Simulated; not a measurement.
**EuI2: what disorder changes**

All numbers are calculated (PBEsol, collinear spin, no spin-orbit coupling; PAW set soft_2, 420 eV), not measured. The crystal was solved on a k mesh of 4×6×4 points, the disordered cell on 2×2×2.

The crystal, relaxed (space group 62):

```xyz
12
Lattice="8.4095 0.0000 0.0000 0.0000 4.9810 0.0000 0.0000 0.0000 10.1276" Properties=species:S:1:pos:R:3 pbc="T T T"
Eu    6.2748    1.2453    6.2156
Eu    2.0700    1.2453    8.9757
Eu    2.1347    3.7358    3.9119
Eu    6.3395    3.7358    1.1518
I     5.4059    1.2453    9.3620
I     1.2011    1.2453    5.8294
I     3.0036    3.7358    0.7656
I     7.2084    3.7358    4.2982
I     4.3587    1.2453    3.4287
I     0.1540    1.2453    1.6351
I     4.0508    3.7358    6.6989
I     8.2555    3.7358    8.4925
```

18 atoms were packed at random into a cubic cell of 22 % more volume than the crystal, run there for 339 fs with a thermostat set to 1600 K, cooled for 282 fs (to 370 K at the end) and relaxed with the volume free. That is too short for the atoms to find their places (mean square shift in the hot run: Eu 0.3, I 0.4 Å²), so the result is one frozen random packing, not an equilibrated glass.

How do coordination, energy and volume compare with the crystal's?



| neighbours | within (Å) | crystal, mean (range) | disordered, mean (range) | mean distance, crystal (Å) | mean distance, disordered (Å) |
| --- | --- | --- | --- | --- | --- |
| I around Eu | 4.24 | 9.0 | 6.8 (6 to 7) | 3.46 | 3.31 |

The disordered cell lies 0.09 eV an atom above the crystal and takes 21 % more volume. That lies within a few per cent of the volume it was packed at and isn't the density of an equilibrated glass. Its gap on the mesh is 0.65 eV, against 0.65 eV in the crystal. Bader charges: Eu 1.36 to 1.42 e, I -0.74 to -0.67 e.

The disordered cell:

```
EuI2 disordered
1.0
     9.1733    0.0000    0.0000
     0.0000    9.1733    0.0000
     0.0000    0.0000    9.1733
Eu I
6 12
Direct
  0.5664 0.0286 0.3900
  0.5415 0.6119 0.2382
  0.9043 0.6486 0.6148
  0.1910 0.1319 0.9859
  0.7017 0.3111 0.8460
  0.3438 0.4219 0.5975
  0.4526 0.1082 0.7193
  0.7749 0.6194 0.9507
  0.4410 0.9018 0.0935
  0.5344 0.7195 0.5950
  0.6829 0.3591 0.4581
  0.0959 0.8714 0.7757
  0.8583 0.1627 0.1007
  0.8252 0.8117 0.3204
  0.3803 0.4386 0.9633
  0.0266 0.3222 0.7083
  0.1863 0.6143 0.3700
  0.2687 0.1950 0.3335
```

Caveats: 4f shell without a U, which puts 4f levels too near the Fermi level; open f or d shells may hold a state above the lowest; relaxed at the zone centre alone, so forces of up to 0.1 eV/Å are left on the mesh used here; the cell was held cubic, which leaves uneven stresses of up to 0.8 GPa; so small a difference in energy isn't settled by these runs; one small cell; the crystal itself isn't shown to be the stable phase.

Wall time of the runs, where recorded: PBEsol single point (18 atoms), 76 s; PBEsol cell relaxation (3 runs, 12 to 18 atoms), 2.2 to 7.9 min each; PBEsol dynamics run (2 runs, 18 atoms), 8.4 to 12 min each. They ran on 8 threads of Arm Neoverse V1. Launch command: `dft run input.yaml --threads 8 --pin off --max-ram 14336MiB --backend cpu --events-out ev --progress --plain --runs-dir out`. The times give a sense of scale, and aren't a controlled comparison. The hosts were shared, and the program was a development build.
